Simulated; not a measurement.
## Structure optimisation: gold, bcc

The calculation used an electronic-structure code, DFT, PBEsol, plane waves (420 eV) with PAW, scalar-relativistic. The PAW files were generated under PBE, with cores re-solved for the functional.

k-point mesh 14×14×14, Fermi-Dirac smearing 0.1 eV, no spin polarisation. Cell and atoms relax.

Starting structure:

```xyz
1
Lattice="-1.6185 1.6185 1.6185 1.6185 -1.6185 1.6185 1.6185 1.6185 -1.6185" Properties=species:S:1:pos:R:3 pbc="T T T"
Au    0.0000    0.0000    0.0000
```

**Question.** The pressure at the start is 0.8 GPa. By how much does the volume change?

**Answer.** From 16.96 to 17.03 Å³ per atom, 0.5 %. The final cell has a = 3.242 Å.

**Question.** How much energy does the relaxation gain?

**Answer.** 0.2 meV per atom.

Path of the relaxation (the plane waves are chosen anew near the end, which can shift the energy a little):

```
step  E − E(final) (meV/atom)  V (Å³/atom)  P (GPa)  max force (eV/Å)
   0                     0.18       16.957     0.77             0.000
   1                     0.03       17.034    -0.01             0.000
   2                     0.00       17.034    -0.02             0.000
```

Timing: the PBEsol relaxation behind this took 2.6 s (wall time) on 2 threads of Arm Neoverse V2. The host was shared, and the program was a development build.
